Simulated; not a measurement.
Consider a crystal of ScNbO₆ in space group P-6m2 (No. 187), with Sc on 1e; Nb on 1d; O on 6n. Recipe of this trial structure of ScNbO₆: 6-connected net, bridging atoms on its edges, bridges bent.

Theory: DFT PBE, scalar-relativistic, plane waves, PAW. Cutoff 420 eV, Γ-centred mesh, Gaussian smearing, no spin polarisation.

Energies over the elements count from the elements' standard structures at the same level (O₂ as a molecule), with no fitted energy shifts.

**Question.** Which cell and coordinates does it relax to?

**Answer.**

Space group P-6m2 (No. 187). a = 5.964 Å, b = 5.964 Å, c = 4.204 Å, α = 90.00°, β = 90.00°, γ = 120.00°
```json
{"atom": "Sc", "site": "1e", "symmetry": "-6m2", "x": "0.6667", "y": "0.3333", "z": "0.0000"}
{"atom": "Nb", "site": "1d", "symmetry": "-6m2", "x": "0.3333", "y": "0.6667", "z": "0.5000"}
{"atom": "O", "site": "6n", "symmetry": ".m.", "x": "0.4930", "y": "0.9859", "z": "0.7542"}
```

Sc is surrounded by 6 O at 2.07 Å; around Nb lie 6 O at 1.97 Å; O is surrounded by 1 Nb at 1.97 Å, 2 O at 2.07–2.14 Å and 1 Sc at 2.07 Å. Another local minimum with the same sites may exist.

**Question.** Where does its energy lie, and is it a metal?

**Answer.** The formation energy is −1.82 eV/atom and the gap on the 6×6×10 mesh of the 8-atom cell is 0 eV (a metal). It lies below the elements, which doesn't yet make it stable against other compounds or structures.

The last run used Gaussian smearing of 0.10 eV. The cell is a metal run without spin; a magnetic state may lie lower. Symmetry constrained the relaxation, so the result can be a saddle point.

Wall-clock times with 8 atoms in the input, where recorded: PBE single point, 25 s; PBE cell relaxation (2 runs), 1.7 to 3.3 min each. They ran on one thread of Arm Neoverse V2. Launch command: `dft run input.yaml --threads 1 --pin off --max-ram 2560MiB --backend cpu --events-out ev --progress --plain --runs-dir out`. This isn't a like-for-like benchmark. The hosts were shared with other jobs. The program was a development build.
